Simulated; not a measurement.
An ordered 8-atom cell of SrMg3Se4 on the rocksalt lattice (Cmmm), relaxed with r2SCAN. It is orthorhombic, Cmmm (No. 65); a = 8.073 Å, b = 11.357 Å, c = 4.026 Å in the conventional setting, 23.07 Å³ an atom. Around Mg lie 6 Se at 2.70–2.72 Å; around Mg lie 6 Se at 2.85 Å; around Sr lie 6 Se at 2.98 Å; around Se lie 5 Mg at 2.70–2.85 Å and 1 Sr at 2.98 Å; around Se lie 4 Mg at 2.72–2.85 Å and 2 Sr at 2.98 Å.

```
CELL_PARAMETERS angstrom
4.03638 -5.67851 0.00000
4.03638 5.67851 0.00000
0.00000 0.00000 4.02593
ATOMIC_POSITIONS crystal
Mg 0.00000 0.00000 0.00000
Mg 0.50000 0.00000 0.50000
Mg 0.00000 0.50000 0.50000
Sr 0.50000 0.50000 0.00000
Se 0.76237 0.23763 0.00000
Se 0.22711 0.22711 0.50000
Se 0.77289 0.77289 0.50000
Se 0.23763 0.76237 0.00000
```

3 runs of a PAW code on this cell differ in the functional (and in the settings that go with it). Levels are in eV from each run's valence top; v1 is the last filled band, c1 the first empty one.

Run A, mean stress -0.2 GPa (compression positive):
```tsv
point	v4	v3	v2	v1	c1	c2
Γ	-0.60	-0.09	-0.09	0.00	3.07	4.41
Y	-1.13	-1.08	-0.65	-0.40	4.81	5.37
C₀	-0.98	-0.94	-0.72	-0.45	5.10	5.43
Z	-1.91	-1.75	-1.13	-0.57	5.55	5.66
A₀	-1.25	-1.03	-0.86	-0.73	3.34	4.81
T	-1.12	-1.10	-0.74	-0.60	2.90	4.50
```

Run B, mean stress 0.0 GPa (compression positive):
```tsv
point	v4	v3	v2	v1	c1	c2
Γ	-0.61	-0.11	-0.10	0.00	2.24	3.33
Y	-1.08	-1.00	-0.57	-0.39	3.68	4.38
C₀	-0.95	-0.85	-0.66	-0.45	3.96	4.41
Z	-1.72	-1.58	-1.03	-0.58	4.49	4.60
A₀	-1.20	-0.94	-0.77	-0.74	2.43	3.73
T	-1.02	-1.00	-0.74	-0.62	2.03	3.44
```

Run C, mean stress +0.9 GPa (compression positive):
```tsv
point	v4	v3	v2	v1	c1	c2
Γ	-0.58	-0.10	-0.09	0.00	1.50	2.84
Y	-1.06	-0.99	-0.57	-0.37	3.18	3.70
C₀	-0.94	-0.86	-0.65	-0.43	3.45	3.77
Z	-1.71	-1.60	-1.03	-0.55	3.87	3.98
A₀	-1.18	-0.94	-0.77	-0.71	1.80	3.24
T	-1.02	-0.99	-0.71	-0.58	1.38	2.95
```

**Question.** Match the runs to PBE, r2SCAN, PBE0.

**Answer.** A is PBE0, B is r2SCAN, C is PBE. In order of the gap: PBE 1.38, r2SCAN 2.03, PBE0 2.90 eV.

No spin polarisation. The prototype was imposed, so other structures may be more stable.

Spin-orbit coupling is left out.

The program warns that its thresholds are loose for a hybrid's stress.

The meshes of the hybrids are coarse, so their gaps aren't converged to the digits shown.

Wall times with 8 atoms in the input: PBE band structure, 23 s; r2SCAN single point, 25 s; PBE relaxation, 60 s; r2SCAN relaxation, 1.8 min; PBE0 single point, 2.5 min. They ran on 4 threads of Arm Neoverse N1. Launch command: `dft run input.yaml --threads 4 --pin off --max-ram 5529MiB --backend cpu --events-out ev --progress --plain --runs-dir out`. This isn't a like-for-like benchmark. The hosts were shared, and the program was a development build.
